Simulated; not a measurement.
N started on a Se site in zincblende BeSe, 64 atoms, charge −1

All numbers come from an electronic-structure code (PAW, plane waves, no spin–orbit coupling) at the single k point (¼, ¼, ¼) without its symmetry partners. The atoms were relaxed with PBEsol in a fixed cell; other functionals are single points on those atoms unless said otherwise. The valence top and gap of the host come from its small cell on a dense mesh, with the band extrema sought between the mesh points, lined up by the mean potential, PBEsol gap 2.47 eV, HSE06 (atoms relaxed with HSE06) gap 3.44 eV. The charge correction uses an assumed dielectric constant of 7.

Cell: a = 10.258 Å, b = 10.258 Å, c = 10.258 Å, α = 90.00°, β = 90.00°, γ = 90.00°.

Nearest atoms after relaxation, from the placed atom (for vacancies from the middle of the vacant sites): Be at 1.69 Å, Be at 1.69 Å, Be at 1.69 Å, Be at 1.70 Å, Se at 3.53 Å, Se at 3.53 Å, Se at 3.53 Å, Se at 3.54 Å.

Chemical potentials μ are those of reference phases of the elements at zero temperature by the same functional (the usual solids, diamond for C, grey Sn, and the molecules H2, N2, O2, F2, Cl2, Br2 and S8).

| functional | E(defect) − E(host) − Σ nμ + q·E_VBM (eV) | monopole (eV) | alignment (eV) | formation energy at E_F = VBM (eV) | moment (μB) | wall time, shared host |
| --- | --- | --- | --- | --- | --- | --- |
| PBEsol | 1.20 | 0.28 | 0.06 | 1.54 | 0 (no spin) | 4.2 s on NVIDIA GB200 (relaxation) |

(1) Estimate the formation energy and moment that HSE06 (atoms relaxed with HSE06) gives on these atoms.

(2) How does the monopole term follow by hand for this cubic cell?

All elements are taken at their own reference at once; growth conditions shift these energies, within the limits that competing phases set.

One k point and a cell of this size can leave errors of several tenths of an eV in such numbers.

## Answers

(1) 2.49 eV at E_F = VBM (2.15 eV before the monopole term 0.28 eV and the alignment 0.06 eV), moment 0 (no spin).

(2) q²·α·e²/(4πε₀)/(2εL) with the Madelung constant α = 2.837 and e²/4πε₀ = 14.40 eV·Å: 1 × 2.837 × 14.40 / (2 × 7 × 10.258) = 0.28 eV.
